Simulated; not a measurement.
ZnCdS2 as one 4-atom ordering (P-4m2) on the zincblende lattice, relaxed with r2SCAN: 4 runs, each a calculation of independent-particle optics. It is tetragonal, P-4m2 (No. 115); a = 3.957 Å, c = 5.700 Å in the conventional setting, 22.32 Å³ an atom. Zn has 4 S at 2.35 Å; S has 2 Zn at 2.35 Å and 2 Cd at 2.53 Å; Cd has 4 S at 2.53 Å. All values are calculated for a non-magnetic cell, which may be hypothetical.

```xyz
4
Lattice="3.9573 0.0000 0.0000 0.0000 3.9573 0.0000 0.0000 0.0000 5.7001" Properties=species:S:1:pos:R:3 pbc="T T T"
Zn    0.0000    0.0000    0.0000
S     0.0000    1.9787    1.2770
Cd    1.9787    1.9787    2.8501
S     1.9787    0.0000    4.4231
```

On meshes this coarse, single peaks can be features of the mesh. No local fields, no excitons; the zone sum runs over the cells of the mesh, and ε∞ includes the bands left out of the spectrum. Up to four peaks are listed, those above 15 % of the tallest and inside the complete range; the four can differ from row to row. Rows marked drawn have settings drawn at random (some not listed).

| functional | k mesh | broadening (eV) | scissors (eV) | range (eV) | settings | direct gap on the mesh before scissors (eV) | ε∞ xx | ε∞ yy | ε∞ zz | complete up to (eV) | tallest peaks of mean ε₂ (eV) |
| --- | --- | --- | --- | --- | --- | --- | --- | --- | --- | --- | --- |
| PBE | 6×6×4 | 0.1 | 0.00 | 0–13 | chosen | 1.44 | 6.43 | 6.43 | 6.52 | 13.0 | 4.20 5.85 7.20 7.60 |
| r2SCAN | 6×6×4 | 0.1 | 0.00 | 0–13 | chosen | 1.93 | 5.67 | 5.67 | 5.76 | 13.0 | 4.75 5.10 6.25 7.65 |
| PBE | 6×6×4 | 0.1 | 1.11 (to HSE06) | 0–13 | chosen | 1.44 | 5.50 | 5.50 | 5.58 | 13.0 | 5.35 6.95 8.30 8.70 |
| PBEsol | 4×4×4 | 0.15 | 0.00 | 2–10 | drawn | 1.30 | 6.73 | 6.73 | 6.81 | 10.0 | 4.15 5.75 7.10 |

The runs are scalar-relativistic, without spin-orbit coupling.

Timing: 4 timed runs behind this (inputs of 4 atoms) needed 23 to 36 s of wall time each, on 4 threads of Arm Neoverse V2. Launch command: `dft run input.yaml --threads 4 --pin off --max-ram 3686MiB --backend cpu --events-out ev --progress --plain --runs-dir out`. The hosts were shared, so the times are rough. The program was a development build.
